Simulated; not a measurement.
Level of theory: DFT PBE, scalar-relativistic, plane waves, PAW. Settings: cutoff 420 eV, Γ-centred meshes spaced at most about 0.3 Å⁻¹, and about 0.25 Å⁻¹ or finer for metals (2π included), Gaussian smearing. Spin is collinear in cells that carry moments; the others ran without spin or lost their moments.

Temperature and zero-point effects are left out.

Question: Which of these relaxed structures of CaTi2N2 is the lowest in energy?
A.
(no moments)
```cif
data_structure
_symmetry_space_group_name_H-M 'P3m1'
_symmetry_Int_Tables_number 156
_cell_length_a 3.1116
_cell_length_b 3.1116
_cell_length_c 7.9593
_cell_angle_alpha 90.000
_cell_angle_beta 90.000
_cell_angle_gamma 120.000
_cell_volume 66.74
loop_
_atom_site_label
_atom_site_type_symbol
_atom_site_symmetry_multiplicity
_atom_site_Wyckoff_symbol
_atom_site_fract_x
_atom_site_fract_y
_atom_site_fract_z
_atom_site_occupancy
Ca1 Ca 1 b 0.33333 0.66667 0.63533 1
Ti1 Ti 1 a 0.00000 0.00000 0.01798 1
Ti2 Ti 1 c 0.66667 0.33333 0.30532 1
N1 N 1 b 0.33333 0.66667 0.14998 1
N2 N 1 a 0.00000 0.00000 0.45140 1
```

B.
(parallel moments up to 0.4 μB)
```cif
data_structure
_symmetry_space_group_name_H-M 'P-3m1'
_symmetry_Int_Tables_number 164
_cell_length_a 3.4202
_cell_length_b 3.4202
_cell_length_c 6.5909
_cell_angle_alpha 90.000
_cell_angle_beta 90.000
_cell_angle_gamma 120.000
_cell_volume 66.77
loop_
_atom_site_label
_atom_site_type_symbol
_atom_site_symmetry_multiplicity
_atom_site_Wyckoff_symbol
_atom_site_fract_x
_atom_site_fract_y
_atom_site_fract_z
_atom_site_occupancy
Ca1 Ca 1 a 0.00000 0.00000 0.00000 1
Ti1 Ti 2 d 0.33333 0.66667 0.63480 1
N1 N 2 d 0.66667 0.33333 0.72400 1
```

C.
(no moments)
```cif
data_structure
_symmetry_space_group_name_H-M 'I4/mmm'
_symmetry_Int_Tables_number 139
_cell_length_a 3.0235
_cell_length_b 3.0235
_cell_length_c 14.4208
_cell_angle_alpha 90.000
_cell_angle_beta 90.000
_cell_angle_gamma 90.000
_cell_volume 131.83
loop_
_atom_site_label
_atom_site_type_symbol
_atom_site_symmetry_multiplicity
_atom_site_Wyckoff_symbol
_atom_site_fract_x
_atom_site_fract_y
_atom_site_fract_z
_atom_site_occupancy
Ca1 Ca 2 a 0.00000 0.00000 0.00000 1
Ti1 Ti 4 e 0.00000 0.00000 0.31792 1
N1 N 4 e 0.50000 0.50000 0.32501 1
```

Answer: C. The next of these, A, lies 25 meV/atom higher. Forms: C I4/mmm; A P3m1; B P-3m1. Counting N atoms around Ca and Ti (those within 1.25 times the shortest such distance or 1.15 times the sum of covalent radii, 1.27 where that leaves under three; a plus sign parts nearer from farther groups; a slash parts the counts of unlike sites): C has Ca 2, Ti 5; A has Ca 3, Ti 3/6; B has Ca 6, Ti 3+1. All come from invented guesses.

For metals, differences of a few meV/atom aren't resolved. The magnetic state reached may not be the lowest. Cells relaxed within their symmetry can be saddle points. Some types were kept out of the candidates beforehand, so the set may lack a known form.
